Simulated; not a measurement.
## Hg3Se2Cl2, a strained cell with displaced atoms

```xyz
14
Lattice="-4.6103 4.6689 4.7778 4.5282 -4.5290 4.5558 4.4689 4.3876 -4.6379" Properties=species:S:1:pos:R:3 pbc="T T T"
Se    2.3510    2.6584    2.5216
Se    6.3536    1.9631    2.3498
Se   -1.9195    2.0579    6.8686
Se    2.0353    2.6022    6.7022
Cl    0.1658   -0.0814    0.3691
Cl    4.2760   -0.0011    4.4359
Cl    0.0710    0.0159    4.6212
Cl    4.5500    0.0649    0.0320
Hg    2.5802   -0.1131    2.1680
Hg    1.9097   -0.2314    6.9605
Hg    2.3091    2.5569   -0.0032
Hg    6.7751    1.5338   -0.1420
Hg   -0.2162    2.1201    2.8656
Hg    0.0513    6.7858    1.8946
```

The numbers come from plane-wave PAW DFT: r2SCAN, no spin polarisation, 500 eV, 3×3×3 (shifted by 0, 0.5, 0.5 steps) k points, fermi-dirac occupations (width 0.1 eV). Nothing was relaxed.

Question: Which atom feels the largest force, and which way?

Answer: The largest is on Hg10: 6.69 eV/Å, components (-0.11, 6.67, -0.47). It makes 176° with the line to a nearest neighbour, Se2 at 2.19 Å, pointing away from it.

Question: What do density and ELF say about some of the short contacts?

Answer: Se–Hg at 2.19 Å: least valence density 0.97 e/Å³ and ELF 0.58 there. Cl–Hg at 2.59 Å: least valence density 0.38 e/Å³ and ELF 0.18 there. Both are smooth PAW fields, read partly inside the augmentation spheres.

Question: What is the formation energy?

Answer: -0.43 eV an atom against the elements' usual phases (free molecules for gases, crystals otherwise, with no correction for O₂ or N₂), so it is bound against them; other compounds may still compete. Relaxing would lower it.

Question: What is the band gap?

Answer: The gap on the k mesh is 2.30 eV; the mesh may miss the band edges, so the true gap of this level can be smaller.

Origin: a strained cell with displaced atoms, so it need not be a known compound. Caveats: an odd or shifted mesh can miss the band edges, so this level's true gap may be smaller; no spin-orbit coupling, which can shift this gap by tenths of an eV; atoms or cell far from equilibrium.

The run behind this (14 atoms in its input) needed 3.1 min (wall time) on 2 threads (processor not recorded). The program was a development build.
